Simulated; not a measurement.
## Pb, dhcp: geometry optimisation

Method: DFT, BLYP, plane waves (420 eV) with PAW, scalar-relativistic. The PAW files were generated under PBE, with cores re-solved for the functional.

k-point mesh 10×10×3, Fermi-Dirac smearing 0.1 eV, no spin polarisation. Cell and atoms relax.

Starting structure:

```cif
data_structure
_symmetry_space_group_name_H-M 'P 1'
_symmetry_Int_Tables_number 1
_cell_length_a 3.5005
_cell_length_b 3.5005
_cell_length_c 11.4327
_cell_angle_alpha 90.000
_cell_angle_beta 90.000
_cell_angle_gamma 120.000
_cell_volume 121.32
loop_
_atom_site_label
_atom_site_type_symbol
_atom_site_fract_x
_atom_site_fract_y
_atom_site_fract_z
_atom_site_occupancy
Pb1 Pb 0.00000 0.00000 0.00000 1
Pb2 Pb 0.00000 0.00000 0.50000 1
Pb3 Pb 0.33333 0.66667 0.25000 1
Pb4 Pb 0.66667 0.33333 0.75000 1
```

Problem. The pressure at the start is 5.9 GPa. By how much does the volume change?

Solution. From 30.33 to 34.78 Å³ per atom, 14.7 %. The final cell has a = 3.683 Å, c = 11.844 Å (c/a = 3.216).

Problem. How much energy does the relaxation gain?

Solution. 72.3 meV per atom.

Timing: the BLYP relaxation behind this (4 atoms in its input) took 19 s (wall time) on 2 threads (processor not recorded). The program was a development build.
